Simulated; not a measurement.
# ScAs (rocksalt type): from bands to localised orbitals, part 3 of 3

Aim: build maximally localised Wannier functions for ScAs (rocksalt type) from several sets of trial orbitals, and check spreads and centres, and how well the models interpolate the bands. The runs, in order: PBE, anion s p, 6×6×6; PBE, anion s p, 4×4×4; PBE, anion s p, 8×8×8; PBE, anion p, 6×6×6; PBE, metal d and anion p, 6×6×6; PBE, metal d and anion p, disentangled, 6×6×6; PBE, metal d, 6×6×6; r2SCAN, anion s p, 6×6×6; r2SCAN, metal d, 6×6×6; r2SCAN, metal d and anion p, 6×6×6 (level, trial orbitals, Wannier mesh).

Plane waves, PAW.

### 8 PBE, metal d, 6×6×6

Contents of input.yaml:

```yaml
crystal:
  lattice:
    - [0.0, 2.7371433434, 2.7371433434]
    - [2.7371433434, 0.0, 2.7371433434]
    - [2.7371433434, 2.7371433434, 0.0]
  atoms:
    - { symbol: Sc, position: [0.0, 0.0, 0.0] }
    - { symbol: As, position: [0.5, 0.5, 0.5] }
kpoints:
  mp_grid: { grid: [6, 6, 6] }
  band_path:
    path:
      - [[0.0, 0.0, 0.0], [0.5, -8.376647352538e-35, 0.5], [0.625, 0.25, 0.625]]
      - [[0.375, 0.375, 0.75], [0.0, 0.0, 0.0], [0.5, 0.5, 0.5], [0.5, 0.25, 0.75], [0.5, -8.376647352538e-35, 0.5]]
    npoints: 10
hamiltonian:
  xc: pbe
scf:
  occupations: { method: fermi_dirac, width: 0.02 }
  n_extra_bands: 6
output:
  forces: false
  stress: false
  eigenvalues: true
  wannier:
    kmesh: [6, 6, 6]
    projections: [{ species: Sc, l: d, shell: 3 }]
    minimise: true
    write_hr: true
    conv_tol: 1.0e-08
    max_iter: 3000
```

Command:

```
$ dft run input.yaml --threads 4 --pin off --max-ram 3686MiB --backend cpu --events-out ev --progress --plain --runs-dir out
```

Log:

```text
Warning: RAYON_NUM_THREADS=4 ignored (pool sized by the plan → 4); use --threads N
scf.n_extra_bands = 6 over 13 filled bands (N_el = 26.0): the run solves 19 bands
Engine: dft, aarch64-unknown-linux-gnu
Pseudopotentials: kind: paw
Pseudopotential: Sc, paw, valence charge 11, recommended cutoff 420 eV (normal), Sc.paw
Pseudopotential: As, paw, valence charge 15, recommended cutoff 420 eV (normal), As.paw
Functional definition: PBE
  parameter kappa = 0.804
  parameter beta = 0.06672455060314922
  exchange = pbe_x(kappa = kappa, mu = beta*pi^2/3)
  correlation = pbe_c(beta = beta)
Crystal: 2 atoms, lattice volume = 41.013 Å³
Basis set: ecut = 420 eV, 821 PW (Γ)
Bands: 19, of which v1, the nominal top of the filled ones, is band 13 counted from 1 (12 counted from 0)
Symmetry: 48 space group operations
Space group: Fm-3m (ITA 225), of the structure as read, at distance tolerance 3.4e-5 Å
k-points: 16 of 216
Non-local potential: Sc, projectors of the file, l = 0: 3, l = 1: 2, l = 2: 3, l = 3: 1
Non-local potential: As, projectors of the file, l = 0: 2, l = 1: 2, l = 2: 3, l = 3: 1
PAW form: soft (Blöchl's): semilocal exchange-correlation on the pseudo side does not see the compensation charge
PAW one-centre angular grid: Sc, 590 points (default); XC on 64 Gauss nodes
PAW one-centre angular grid: As, 590 points (default); XC on 64 Gauss nodes
Initial density: superposition of atomic densities (neutral atoms: chi_scale 0, normalization atom), corrected by the library's trained network
Initial wavefunctions: pseudopotential atomic-orbital guess
Functional: x = pbe(κ = 0.804, μ = 0.2195149727645171), c = pbe(β = 0.06672455060314922)
SCF iter   1: F=—  HF=-6994.701907 eV  |F-HF|=—  |Δ(HF+E_count)|=         —  Δρ=1.23e-3  dr2=9.46e-4  ethr=1.77e-3  ⟨swp⟩=5.6  Hψ=1265  notcnv=0
preconditioner: auto → none  [insulator: Δε(μ)=0.087 eV  Ē_g=7.779 eV  σ=0.020 eV  W_gap=0.78  n_scr=14 (ndim 8)  ℏωp=16.4 eV  f_vac=0.000  D(μ)=0.72/eV (n_scr^D=0)  ε∞_Penn≈5.4]
SCF iter   2: F=—  HF=-6994.701373 eV  |F-HF|=—  |Δ(HF+E_count)|=   5.33e-4  Δρ=5.89e-4  dr2=1.66e-4  ethr=3.64e-6  ⟨swp⟩=2.1  Hψ=495  notcnv=0  defer=11
SCF iter   3: F=—  HF=-6994.701382 eV  |F-HF|=—  |Δ(HF+E_count)|=   8.36e-6  Δρ=1.50e-4  dr2=1.31e-5  ethr=6.38e-7  ⟨swp⟩=2.5  Hψ=476  notcnv=0  defer=11
SCF iter   4: F=—  HF=-6994.701380 eV  |F-HF|=—  |Δ(HF+E_count)|=   1.68e-6  Δρ=3.18e-5  dr2=3.72e-7  ethr=5.03e-8  ⟨swp⟩=2.0  Hψ=475  notcnv=0  defer=11
iter 5 did not close the SCF: its close was put off for the readings that it lacked (scf_convergence_deferred on its scf_iter line)
SCF iter   5: F=-6994.701380 eV  HF=-6994.701380 eV  |F-HF|=5.90e-9  |Δ(HF+E_count)|=   4.57e-8  Δρ=5.64e-6  dr2=9.76e-9  ethr=1.43e-9  ⟨swp⟩=2.9  Hψ=476  notcnv=0  defer=11
SCF iter   6: F=-6994.701380 eV  HF=-6994.701380 eV  |F-HF|=2.70e-10  |Δ(HF+E_count)|=   8.54e-9  Δρ=6.44e-7  dr2=5.87e-11  ethr=3.75e-11  ⟨swp⟩=3.8  Hψ=1049  notcnv=0
SCF 1 converged in 6 iterations: F = -6994.701380 eV  dr2 = 5.87e-11
NSCF: frozen V_eff on 62 k-points
NSCF: frozen V_eff on 19 k-points
the Wannier pass solved 19 of the 216 points of its mesh, and has the states at the others by symmetry: states obtained by the crystal's operations at points that were solved too leave a residual of 3.36e-13 eV (read by the count's bands and the next), within 4.17e-6 eV
NSCF: frozen V_eff on 19 k-points
the Wannier pass solved 19 of the 216 points of its mesh, and has the states at the others by symmetry: states obtained by the crystal's operations at points that were solved too leave a residual of 2.15e-13 eV (read by the count's bands and the next), within 4.17e-6 eV
SCF converged after 6 iterations
Free energy (F): -6994.701380 eV
Harris-Foulkes:  -6994.701380 eV  (|F-HF|=2.70e-10)
Internal energy: -6994.700184 eV  (E = F + TS)
E sigma→0 (E₀):  -6994.700782 eV
Entropy (-TS):   -0.001196 eV (-0.598 meV/atom)
Fermi energy:    10.767803 eV
--- Per-component energies (eV) ---
  E_band       = -362.975694
  E_kinetic    = 366.599698
  E_local      = -2427.909781  (includes V_loc(G=0)·N_el)
  E_nonlocal   = -589.273731
  E_hartree    = 1191.128575
  E_xc         = -185.546029
  E_vxc        = -211.126805  (∫ρ·V_xc dr)
  E_paw        = -2790.339224  (= ΣΔE_a)
  E_vpaw       = 116.477695  (= ΣTr[D̂ρ^β])
  E_aug_tail   = 0.000018  (compensation charges beyond the density's cutoff)
  E_ewald      = -2559.359710
  E_smearing   = -0.001196  (= −TS)
  E_closure    = -0.000000  (closes the sum)
  Σ components = -6994.701380   (vs F -6994.701380, Δ=0.00e0)
--- Band table (eV; the first three rows and the last of 16) ---
  k-point 0: bands = ["-38.5924", "-23.5987", "-23.5987", "-23.5825", "-23.5825", "-23.5825", "-17.1888", "-17.1888", "-17.1888", "-0.6042", "11.9282", "11.9282", "11.9282", "12.0029", "12.0029", "12.0029", "12.4180", "12.4180", "15.9395"]
  k-point 1: bands = ["-38.5906", "-23.5993", "-23.5993", "-23.5824", "-23.5822", "-23.5822", "-17.2121", "-17.1894", "-17.1894", "-0.2834", "9.6621", "10.4846", "10.4846", "12.3524", "12.3524", "12.7036", "14.1427", "14.1427", "17.3327"]
  k-point 2: bands = ["-38.5869", "-23.6006", "-23.6006", "-23.5823", "-23.5814", "-23.5814", "-17.2581", "-17.1907", "-17.1907", "0.5100", "7.2754", "9.4384", "9.4384", "13.0419", "13.0419", "13.2096", "16.0188", "16.0188", "16.4853"]
  k-point 15: bands = ["-38.5831", "-23.5991", "-23.5976", "-23.5826", "-23.5806", "-23.5796", "-17.2540", "-17.2311", "-17.2185", "1.0721", "7.6186", "8.5751", "8.8771", "12.3736", "13.6690", "13.6869", "13.9049", "14.3186", "17.7254"]
Wannier search: line search 1 of at most 3000: gauge-dependent spread (as the search counts it) 0.1647306 Å², largest recent change 3.0e-2 Å² and fall left 1.6e-5 Å² against conv_tol 1.0e-8 Å², 0 stops escaped
```

Wall time 1.8 s (4 threads of Arm Neoverse V1, shared host); peak memory 0.34 GiB.

wannier.win, as written (k points left out):

```
! dft wannier90 interface
! projections by site (counted from 0) and shell: 0 3D
! states of the run's bands (counted from 1): combinations of 11-18
! their least projectability: 0.2998
num_bands = 5
num_wann  = 5
num_iter  = 2000
conv_tol = 1e-8
conv_window = 5
guiding_centres = true
write_hr = true

begin unit_cell_cart
Ang
  0.0  2.7371433434  2.7371433434
  2.7371433434  0.0  2.7371433434
  2.7371433434  2.7371433434  0.0
end unit_cell_cart

begin atoms_frac
Sc  0.0  0.0  0.0
As  0.5  0.5  0.5
end atoms_frac

mp_grid = 6 6 6
```

wannier.win names the bands that the functions span: combinations of 11-18 (counted from 1; 13 are filled by count, though the bands overlap). Combinations are drawn from entangled bands, so such a model needn't follow any one band.

The head of wannier.spreads.toml:

```toml
omega_i_ang2 = 12.636771532156192
omega_d_ang2 = 0.000000000000000000000000016746802129851685
omega_od_ang2 = 0.16471356323744185
omega_total_ang2 = 12.801485095393634
least_projectability = 0.2998098271719599
b_vectors_match_mmn = true
n_iter = 7
converged = true
rejected_fitted_steps = 0
```

The functions (centres in Å, on-site energies from the highest level of the last filled band):

```csv
n,x,y,z,spread (Å²),on-site (eV),nearest atoms,distance (Å)
1,0.000,0.000,0.000,3.441,0.202,Sc1,0.00
2,0.000,0.000,0.000,1.973,0.712,Sc1,0.00
3,0.000,0.000,0.000,1.973,0.712,Sc1,0.00
4,0.000,0.000,0.000,3.442,0.203,Sc1,0.00
5,0.000,0.000,0.000,1.973,0.712,Sc1,0.00
```

The largest hoppings ⟨m, 0|H|n, R⟩, one of each Hermitian pair (signs follow the phases of the functions):

| m | n | R | distance (Å) | t (eV) |
| --- | --- | --- | --- | --- |
| 1 | 1 | 1 1 -1 | 5.47 | 0.689 |
| 4 | 4 | 1 -1 1 | 5.47 | 0.547 |
| 4 | 4 | 1 -1 -1 | 5.47 | 0.547 |
| 3 | 3 | 1 0 0 | 3.87 | -0.352 |
| 2 | 2 | 0 1 0 | 3.87 | -0.352 |
| 2 | 2 | 1 0 -1 | 3.87 | -0.352 |
| 3 | 3 | 0 1 -1 | 3.87 | -0.352 |
| 5 | 5 | 0 0 1 | 3.87 | -0.352 |
| 5 | 5 | 1 -1 0 | 3.87 | -0.352 |
| 1 | 1 | 1 -1 1 | 5.47 | 0.261 |
| 1 | 1 | 1 -1 -1 | 5.47 | 0.261 |
| 1 | 4 | 1 -1 1 | 5.47 | 0.247 |
| 4 | 1 | 1 -1 1 | 5.47 | 0.247 |
| 4 | 1 | 1 -1 -1 | 5.47 | -0.247 |

Interpolated bands at the corners of the path, eV from the highest level of the last filled band:

```csv
point,e1,e2,e3,e4,e5
Γ,0.07,0.07,0.07,0.49,0.49
X,-1.45,1.14,1.97,1.97,2.50
U,-0.38,0.80,1.73,1.82,1.89
K,-0.38,0.80,1.73,1.82,1.89
Γ,0.07,0.07,0.07,0.49,0.49
L,-2.85,-2.85,-2.07,1.56,1.56
W,0.42,0.69,0.69,1.92,2.57
X,-1.45,1.14,1.97,1.97,2.50
```

Along the path each interpolated band stays within 1.91, 1.66, 2.01, 0.50, 0.50 eV of the nearest computed level, from the lowest band up.

Misses of an eV or more mean that the model does not follow those bands.

The least projectability is 0.30: some state is hardly reached by the trial orbitals.

### 9 r2SCAN, anion s p, 6×6×6

Edit input.yaml of step 8 so:

```diff
@@ -16,3 +16,3 @@
 hamiltonian:
-  xc: pbe
+  xc: r2scan
 scf:
@@ -26,3 +26,3 @@
     kmesh: [6, 6, 6]
-    projections: [{ species: Sc, l: d, shell: 3 }]
+    projections: [{ species: As, l: s, shell: 4 }, { species: As, l: p, shell: 4 }]
     minimise: true
```

Command:

```
$ dft run input.yaml --threads 4 --pin off --max-ram 3686MiB --backend cpu --events-out ev --progress --plain --runs-dir out
```

Log, shortened:

```text
Warning: RAYON_NUM_THREADS=4 ignored (pool sized by the plan → 4); use --threads N
scf.n_extra_bands = 6 over 13 filled bands (N_el = 26.0): the run solves 19 bands
[...]
[... 1 set-up line as earlier in the session ...]
Pseudopotential: Sc, paw, valence charge 11, recommended cutoff 500 eV (meta_gga), Sc.paw
Pseudopotential: As, paw, valence charge 15, recommended cutoff 500 eV (meta_gga), As.paw
Functional definition: r2SCAN
[...]
Crystal: 2 atoms, lattice volume = 41.013 Å³
[...]
Fermi energy:    10.802781 eV
[...]
--- Band table (eV; the first three rows and the last of 16) ---
  k-point 0: bands = ["-40.8238", "-24.2646", "-24.2646", "-24.2472", "-24.2472", "-24.2472", "-18.4278", "-18.4278", "-18.4278", "-1.1870", "11.8019", "11.8019", "11.8019", "12.1722", "12.1722", "12.1722", "12.4795", "12.4795", "16.7124"]
[...]
Wannier search: line search 1 of at most 3000: gauge-dependent spread (as the search counts it) 2.9957593 Å², largest recent change 1.9e-1 Å² and fall left 3.0e-4 Å² against conv_tol 1.0e-8 Å², 0 stops escaped
```

Wall time 2.4 s (4 threads of Arm Neoverse V1, shared host); peak memory 0.41 GiB.

wannier.win names the bands that the functions span: 10-13 (counted from 1; 13 are filled by count, though the bands overlap).

The head of wannier.spreads.toml:

```toml
omega_i_ang2 = 8.550441970083028
omega_d_ang2 = 0.0011960101153761897
omega_od_ang2 = 1.7526639154242376
omega_total_ang2 = 10.304301895622642
least_projectability = 0.6996110970467739
b_vectors_match_mmn = true
n_iter = 46
converged = true
rejected_fitted_steps = 0
```

The functions (centres in Å, on-site energies from the highest level of the last filled band):

| n | x | y | z | spread (Å²) | on-site (eV) | nearest atoms | distance (Å) |
| --- | --- | --- | --- | --- | --- | --- | --- |
| 1 | 2.244 | 2.480 | 2.481 | 2.575 | -5.386 | As2 | 0.61 |
| 2 | 2.733 | 2.632 | 3.336 | 2.577 | -5.392 | As2 | 0.61 |
| 3 | 3.239 | 2.490 | 2.489 | 2.575 | -5.386 | As2 | 0.61 |
| 4 | 2.731 | 3.336 | 2.631 | 2.577 | -5.392 | As2 | 0.61 |

Along the path each interpolated band stays within 0.02, 0.19, 0.17, 0.17 eV of the nearest computed level, from the lowest band up.

### 10 r2SCAN, metal d, 6×6×6

Edit input.yaml of step 9 so:

```diff
@@ -26,3 +26,3 @@
     kmesh: [6, 6, 6]
-    projections: [{ species: As, l: s, shell: 4 }, { species: As, l: p, shell: 4 }]
+    projections: [{ species: Sc, l: d, shell: 3 }]
     minimise: true
@@ -31 +31,5 @@
     max_iter: 3000
+  write_density: true
+  write_potential: true
+  elf: true
+  volumetric_format: npy
```

Command:

```
$ dft run input.yaml --threads 4 --pin off --max-ram 3686MiB --backend cpu --events-out ev --progress --plain --runs-dir out
```

Log, shortened:

```text
Warning: RAYON_NUM_THREADS=4 ignored (pool sized by the plan → 4); use --threads N
scf.n_extra_bands = 6 over 13 filled bands (N_el = 26.0): the run solves 19 bands
[...]
[... 4 set-up lines as earlier in the session ...]
[...]
Crystal: 2 atoms, lattice volume = 41.013 Å³
[...]
Fermi energy:    10.802781 eV
[...]
--- Band table (eV; the first three rows and the last of 16) ---
  k-point 0: bands = ["-40.8238", "-24.2646", "-24.2646", "-24.2472", "-24.2472", "-24.2472", "-18.4278", "-18.4278", "-18.4278", "-1.1870", "11.8019", "11.8019", "11.8019", "12.1722", "12.1722", "12.1722", "12.4795", "12.4795", "16.7124"]
[...]
Wannier search: line search 1 of at most 3000: gauge-dependent spread (as the search counts it) 0.1401026 Å², largest recent change 3.0e-2 Å² and fall left 9.8e-6 Å² against conv_tol 1.0e-8 Å², 0 stops escaped
```

Run time: 2.9 s. Hardware: 4 threads of Arm Neoverse V1, shared host; peak memory 0.47 GiB.

wannier.win names the bands that the functions span: combinations of 11-18 (counted from 1; 13 are filled by count, though the bands overlap). Combinations are drawn from entangled bands, so such a model needn't follow any one band.

The head of wannier.spreads.toml:

```toml
omega_i_ang2 = 11.634004401903116
omega_d_ang2 = 0.0000000000000000000000000000032053793286834264
omega_od_ang2 = 0.14009184984976156
omega_total_ang2 = 11.774096251752878
least_projectability = 0.3334347159248965
b_vectors_match_mmn = true
n_iter = 7
converged = true
rejected_fitted_steps = 0
```

The functions (centres in Å, on-site energies from the highest level of the last filled band):

```
n      x      y      z  spread (Å²)  on-site (eV)  nearest atoms  distance (Å)
1  0.000  0.000  0.000        2.943         0.493            Sc1          0.00
2  0.000  0.000  0.000        1.962         1.084            Sc1          0.00
3  0.000  0.000  0.000        1.962         1.084            Sc1          0.00
4  0.000  0.000  0.000        2.944         0.494            Sc1          0.00
5  0.000  0.000  0.000        1.962         1.084            Sc1          0.00
```

Along the path each interpolated band stays within 2.19, 1.94, 2.12, 0.45, 0.45 eV of the nearest computed level, from the lowest band up.

Misses of an eV or more mean that the model does not follow those bands.

### 11 r2SCAN, metal d and anion p, 6×6×6

Edit input.yaml of step 10 so:

```diff
@@ -26,3 +26,3 @@
     kmesh: [6, 6, 6]
-    projections: [{ species: Sc, l: d, shell: 3 }]
+    projections: [{ species: Sc, l: d, shell: 3 }, { species: As, l: p, shell: 4 }]
     minimise: true
@@ -31,5 +31 @@
     max_iter: 3000
-  write_density: true
-  write_potential: true
-  elf: true
-  volumetric_format: npy
```

Command:

```
$ dft run input.yaml --threads 4 --pin off --max-ram 3686MiB --backend cpu --events-out ev --progress --plain --runs-dir out
```

Log, shortened:

```text
Warning: RAYON_NUM_THREADS=4 ignored (pool sized by the plan → 4); use --threads N
scf.n_extra_bands = 6 over 13 filled bands (N_el = 26.0): the run solves 19 bands
[...]
[... 4 set-up lines as earlier in the session ...]
[...]
Crystal: 2 atoms, lattice volume = 41.013 Å³
[...]
Fermi energy:    10.802781 eV
[...]
--- Band table (eV; the first three rows and the last of 16) ---
  k-point 0: bands = ["-40.8238", "-24.2646", "-24.2646", "-24.2472", "-24.2472", "-24.2472", "-18.4278", "-18.4278", "-18.4278", "-1.1870", "11.8019", "11.8019", "11.8019", "12.1722", "12.1722", "12.1722", "12.4795", "12.4795", "16.7124"]
[...]
Wannier search: line search 1 of at most 3000: gauge-dependent spread (as the search counts it) 1.4508961 Å², largest recent change 1.5e-1 Å² and fall left 1.6e-4 Å² against conv_tol 1.0e-8 Å², 0 stops escaped
```

Wall time 3.3 s (4 threads of Arm Neoverse V1, shared host); peak memory 0.48 GiB.

wannier.win names the bands that the functions span: combinations of 11-19 (counted from 1; 13 are filled by count, though the bands overlap). Combinations are drawn from entangled bands, so such a model needn't follow any one band.

The head of wannier.spreads.toml:

```toml
omega_i_ang2 = 15.636080453399416
omega_d_ang2 = 0.000000000000000000000000002651819154205663
omega_od_ang2 = 1.3762904008436132
omega_total_ang2 = 17.012370854243027
least_projectability = 0.46292396086174853
b_vectors_match_mmn = true
n_iter = 25
converged = true
rejected_fitted_steps = 0
```

The functions (centres in Å, on-site energies from the highest level of the last filled band):

```csv
n,x,y,z,spread (Å²),on-site (eV),nearest atoms,distance (Å)
1,0.000,0.000,0.000,2.168,1.762,Sc1,0.00
2,0.000,0.000,0.000,1.501,1.195,Sc1,0.00
3,0.000,0.000,0.000,1.501,1.195,Sc1,0.00
4,0.000,0.000,0.000,2.168,1.762,Sc1,0.00
5,0.000,0.000,0.000,1.501,1.195,Sc1,0.00
6,2.737,2.737,2.737,2.725,-1.971,As2,0.00
7,2.737,2.737,2.737,2.724,-1.971,As2,0.00
8,2.737,2.737,2.737,2.725,-1.971,As2,0.00
```

Along the path each interpolated band stays within 0.04, 0.03, 0.03, 0.03, 0.06, 0.06, 0.30, 0.17 eV of the nearest computed level, from the lowest band up.

### 12 All runs side by side

```csv
run,functions,total spread (Å²),invariant part (Å²),mean spread (Å²),largest miss of a band (eV),time
"PBE, anion s p, 6×6×6",4,10.796,8.994,2.699,0.23,1.5 s
"PBE, anion s p, 4×4×4",4,9.200,7.599,2.300,0.39,1.2 s
"PBE, anion s p, 8×8×8",4,11.715,9.814,2.929,0.17,2.5 s
"PBE, anion p, 6×6×6",3,10.707,10.219,3.569,0.23,1.4 s
"PBE, metal d and anion p, 6×6×6",8,17.650,16.155,2.206,0.37,2.2 s
"PBE, metal d and anion p, disentangled, 6×6×6",8,14.373,13.513,1.797,0.43,3 s
"PBE, metal d, 6×6×6",5,12.801,12.637,2.560,2.01,1.8 s
"r2SCAN, anion s p, 6×6×6",4,10.304,8.550,2.576,0.19,2.4 s
"r2SCAN, metal d, 6×6×6",5,11.774,11.634,2.355,2.19,2.9 s
"r2SCAN, metal d and anion p, 6×6×6",8,17.012,15.636,2.127,0.30,3.3 s
```

### 13 What came out

The summary covers parts 1 to 3.

```
                                                   quantity                         value
                        total spread, PBE, anion s p, 6×6×6     10.80 Å² over 4 functions
                        total spread, PBE, anion s p, 4×4×4      9.20 Å² over 4 functions
                        total spread, PBE, anion s p, 8×8×8     11.71 Å² over 4 functions
                          total spread, PBE, anion p, 6×6×6     10.71 Å² over 3 functions
              total spread, PBE, metal d and anion p, 6×6×6     17.65 Å² over 8 functions
total spread, PBE, metal d and anion p, disentangled, 6×6×6     14.37 Å² over 8 functions
                          total spread, PBE, metal d, 6×6×6     12.80 Å² over 5 functions
                     total spread, r2SCAN, anion s p, 6×6×6     10.30 Å² over 4 functions
                       total spread, r2SCAN, metal d, 6×6×6     11.77 Å² over 5 functions
           total spread, r2SCAN, metal d and anion p, 6×6×6     17.01 Å² over 8 functions
                                   centres of the first set  0.61 Å from the nearest atom
```

**Reading.** With PBE, anion s p, 6×6×6 the 4 functions move off the atoms, with a mean spread of 2.70 Å²; 83 % of the total is gauge invariant. The total spread goes from 9.20 Å² on 4×4×4 to 11.71 Å² on 8×8×8: finite differences in k understate it on coarse meshes, while the largest miss of a band goes from 0.39 to 0.17 eV. On one set and mesh the functional gives 10.80 (PBE), 10.30 (r2SCAN) Å². The disentangled models miss some band by up to 0.4 eV, which may lie outside their frozen windows.
